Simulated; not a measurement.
Method: DFT PBE, scalar-relativistic, plane waves, PAW. All cells share a 420 eV cutoff and Γ-centred k meshes spaced at most about 0.3 Å⁻¹ (about 0.25 or finer for metals, 2π included). No spin polarisation.

All energies are static (0 K, no zero-point motion).

Two relaxed structures of MoW₄:

A.

```cif
data_structure
_symmetry_space_group_name_H-M 'R-3m:H'
_symmetry_Int_Tables_number 166
_cell_length_a 4.4967
_cell_length_b 4.4967
_cell_length_c 13.7654
_cell_angle_alpha 90.000
_cell_angle_beta 90.000
_cell_angle_gamma 120.000
_cell_volume 241.05
loop_
_atom_site_label
_atom_site_type_symbol
_atom_site_symmetry_multiplicity
_atom_site_Wyckoff_symbol
_atom_site_fract_x
_atom_site_fract_y
_atom_site_fract_z
_atom_site_occupancy
Mo1 Mo 3 a 0.00000 0.00000 0.00000 1
W1 W 6 c 0.33333 0.66667 0.06655 1
W2 W 6 c 0.00000 0.00000 0.19993 1
```

B.

```cif
data_structure
_symmetry_space_group_name_H-M 'P4/nmm:1'
_symmetry_Int_Tables_number 129
_cell_length_a 3.1791
_cell_length_b 3.1791
_cell_length_c 15.9018
_cell_angle_alpha 90.000
_cell_angle_beta 90.000
_cell_angle_gamma 90.000
_cell_volume 160.72
loop_
_atom_site_label
_atom_site_type_symbol
_atom_site_symmetry_multiplicity
_atom_site_Wyckoff_symbol
_atom_site_fract_x
_atom_site_fract_y
_atom_site_fract_z
_atom_site_occupancy
Mo1 Mo 2 c 0.00000 0.50000 0.95047 1
W1 W 2 c 0.50000 0.00000 0.24933 1
W2 W 2 c 0.00000 0.50000 0.34965 1
W3 W 2 c 0.50000 0.00000 0.85101 1
W4 W 2 c 0.00000 0.50000 0.55010 1
```

Problem. Which is lower in energy, and by how much?

Solution. They are level within the accuracy (under 1 meV/atom apart). A has Mo and W ordered on bcc sites, space group R-3m (No. 166), 16.1 Å³/atom and no gap on its mesh; B has Mo and W ordered on bcc sites, space group P4/nmm (No. 129), 16.1 Å³/atom and no gap. In A, Mo is surrounded by 8 W at 2.75 Å and 6 W at 3.18 Å; W on its first site is surrounded by 5 W at 2.75–2.76 Å, 3 Mo at 2.75 Å and 6 W at 3.18 Å; W on its second site has 1 Mo at 2.75 Å, 7 W at 2.75 Å, 3 W at 3.18 Å and 3 Mo at 3.18 Å. In B, around Mo lie 4 Mo at 2.74 Å, 4 W at 2.75 Å, 2 W at 3.16–3.18 Å and 4 Mo at 3.18 Å; W on its first site is surrounded by 8 W at 2.76 Å, 1 Mo at 3.18 Å and 5 W at 3.18–3.19 Å; W on its second site has 8 W at 2.76 Å and 6 W at 3.18–3.19 Å; 2 more sites not described. Both come from invented guesses.

The k mesh leaves some 4 meV/atom of noise in the energy of each metallic cell. Spin–orbit coupling, which can matter for W, is left out. Cells relaxed within their symmetry can be saddle points.
